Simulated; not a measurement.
## Two states of Ti6Si2B

```
Si Ti B
1.0
     6.75774    0.00000    0.00000
    -0.13141    3.46673    0.00000
     0.00000    0.00000   16.58326
Si Ti B
2 6 1
Direct
  0.60645 0.56754 0.23845
  0.15792 0.52981 0.35536
  0.81973 0.03330 0.32914
  0.34035 0.08883 0.26965
  0.72050 0.93259 0.09268
  0.98809 0.58005 0.18935
  0.98718 0.38675 0.03944
  0.37169 0.53732 0.10030
  0.14734 0.01138 0.11577
```

Single point with r2SCAN, with U_eff = 1.29 eV on Ti d (all-electron-ortho-atomic projectors). Cutoff 500 eV, PAW datasets, 3×5×1 (shifted by 0, 0.5, 0 steps) k mesh, cold filling (width 0.1344 eV).

State A: Ti3 up, Ti5 up, Ti6 up, Ti7 up, Ti8 up (collinear spin). State B: Ti3 up, Ti4 down, Ti5 down, Ti6 up, Ti7 up, Ti8 down (collinear spin).

Task: Compare the two self-consistent states.

Result: State A is lower by 18.1 meV an atom at zero smearing; in free energy at this smearing B lies +17.3 meV an atom from A.

```csv
state,free energy (meV/atom),largest moment in a small sphere (μB),net moment (μB/cell),gap on mesh (eV),pressure (GPa),largest force (eV/Å)
A,0.0,1.45,8.48,metal,-1.7,2.25
B,17.3,1.33,1.53,metal,-2.2,2.17
```

Origin: a slab in vacuum, so it need not be a known compound. Caveats: the exchange-correlation potential is rough where the density is thin; the k mesh is coarse if the cell is a metal; atoms or cell far from equilibrium; stress is the mean over slab and vacuum.

Of two timed runs behind this (inputs of 9 atoms), the shorter took 1.9 min of wall time and the longer 2.5 min, on 2 threads (processor not recorded). The program was a development build.
